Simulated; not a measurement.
**Two runs on SbAs**

The structure comes from a relaxation in the same program, started in the rocksalt type. Whether it is a known phase or the ground state wasn't checked. The listed cell was then made from it by scaling, straining or moving an atom.

First run: DFT, PBE, all-electron PAW with datasets made for the crystal, scalar-relativistic.

Command: `dft run input.yaml --threads 1 --pin off --max-ram 2048MiB --backend cpu --events-out ev --progress --plain --runs-dir out` The run took 4.9 s on 1 thread of Intel(R) Xeon(R) Platinum 8488C (Sapphire Rapids), on a shared host, peak memory 0.5 GiB.

```yaml
crystal:
  lattice:
    - [0.0, 2.9823883702, 2.9823883702]
    - [2.9823883702, 0.0, 2.9823883702]
    - [2.9823883702, 2.9823883702, 0.0]
  atoms:
    - { symbol: As, position: [0.0, 0.0, 0.0] }
    - { symbol: Sb, position: [0.5, 0.5, 0.5] }
kpoints:
  mp_grid: { grid: [13, 13, 13] }
scf:
  occupations: { method: fermi_dirac, width: 0.03 }
hamiltonian:
  xc: pbe
  pseudopotentials: { kind: all_electron, datasets: crystal }
output:
  forces: true
  stress: true
  eigenvalues: true
  efg: { contact_densities: true }
```

Result: converged; pressure -3.39 GPa; no gap on the k mesh; 8 SCF iterations.

Spin–orbit coupling is left out, though it moves levels of the heavy atoms by tenths of an eV or more.

The input is then changed:

```diff
@@ -5,6 +5,7 @@
     - [2.9823883702, 2.9823883702, 0.0]
   atoms:
-    - { symbol: As, position: [0.0, 0.0, 0.0] }
-    - { symbol: Sb, position: [0.5, 0.5, 0.5] }
+    - { symbol: As, position: [0.0, 0.0, 0.0], spin: 2.0 }
+    - { symbol: Sb, position: [0.5, 0.5, 0.5], spin: 3.0 }
+  symmetry: { detect: false }
 kpoints:
   mp_grid: { grid: [13, 13, 13] }
@@ -19,3 +20,6 @@
   eigenvalues: true
   efg: { contact_densities: true }
+accuracy: high
+magnetization:
+  spin_polarized: true
```

Predict the outcome of the changed run.

It was refused before any iteration. The program says:
```
Error: hamiltonian.pseudopotentials.datasets: crystal, beside a feature not held to (accuracy, as the run sets its own cutoffs) — the datasets of this kind: all_electron run are made for its crystal, and no such run has been held to what stands beside, or a reason given rules it out; change each as told or leave it out, or set another kind (and leave the keys of all_electron out)
```
